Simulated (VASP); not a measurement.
Crystal: GeSe2.

```xyz
3
Lattice="3.6500 0.0000 0.0000 -1.8250 3.1610 0.0000 0.0000 0.0000 5.9500" Properties=species:S:1:pos:R:3 pbc="T T T"
Ge    0.0000    0.0000    0.0000
Se    1.8250    1.0537    4.4625
Se    0.0000    2.1073    1.4875
```

The cell was built by a generator and needn't be a form met in nature.

- Program: VASP 6.6.1
- Task: relaxation of cell and atoms
- Functional: PBE
- Potentials or basis: VASP PAW PBE potentials, release 64 (Ge_d, Se)
- Cutoff: 520 eV
- k mesh: 5 × 5 × 3
- Occupations: gaussian, width 0.15 eV
- Spin: no spin polarisation

At the start: pressure 2.0 GPa; volume 22.88 Å³/atom.

Task: Where does the relaxation end?

Result: Over 20 steps the energy falls by 10.7 meV/atom and the volume is 24.32 Å³/atom (+6.3 %); space group P-3m1 (No. 164, to 0.05 Å).

Step by step:
| step | energy change (eV) | largest force (eV/Å) | pressure (GPa) | volume (Å³) |
| --- | --- | --- | --- | --- |
| 1 | 0.0000 | 0.2122 | 2.01 | 68.65 |
| 2 | -0.0095 | 0.2022 | -1.29 | 71.54 |
| 3 | -0.0134 | 0.0567 | 0.21 | 70.48 |
| 4 | -0.0132 | 0.0923 | -0.85 | 70.70 |
| 5 | -0.0134 | 0.0683 | 0.21 | 70.55 |
| 6 | -0.0133 | 0.0847 | -0.58 | 70.63 |
| 7 | -0.0152 | 0.0019 | 0.41 | 69.82 |
| 8 | -0.0152 | 0.0026 | 0.72 | 69.81 |
| 9 | -0.0181 | 0.1338 | -1.20 | 70.80 |
| 10 | -0.0180 | 0.0940 | 0.47 | 70.56 |
| 11 | -0.0181 | 0.1160 | -0.31 | 70.66 |
| 12 | -0.0207 | 0.1333 | -0.12 | 70.79 |
| 13 | -0.0238 | 0.1592 | 0.11 | 71.15 |
| 14 | -0.0263 | 0.1154 | -0.10 | 71.40 |
| 15 | -0.0290 | 0.0431 | 0.72 | 71.79 |
| 16 | -0.0298 | 0.0989 | 1.32 | 72.58 |
| 17 | -0.0305 | 0.1046 | 0.53 | 72.81 |
| 18 | -0.0305 | 0.1077 | 0.86 | 72.81 |
| 19 | -0.0309 | 0.0898 | 1.02 | 72.85 |
| 20 | -0.0320 | 0.0581 | 0.48 | 72.97 |

Final structure:
```
Ge Se
1.0
     3.63288    0.00000    0.00000
    -1.81644    3.14617    0.00000
     0.00000    0.00000    6.38394
Ge Se
1 2
Direct
  0.00000 0.00000 0.00000
  0.66667 0.33333 0.76264
  0.33333 0.66667 0.23736
```

Caveat: the k mesh is coarse (spacing up to 0.40 Å⁻¹), so the values aren't converged; this functional lacks dispersion, which binds the layers, so the pressure and a relaxed spacing across them are unreliable.

Time and hardware: the PBE cell relaxation behind this (3 atoms in its input) took 43 s (wall time) on one MPI rank of Intel Xeon 6975P-C (Granite Rapids). Command: `mpirun -np 1 vasp_std > vasp.out`. The host was shared with other jobs, which can slow a run.
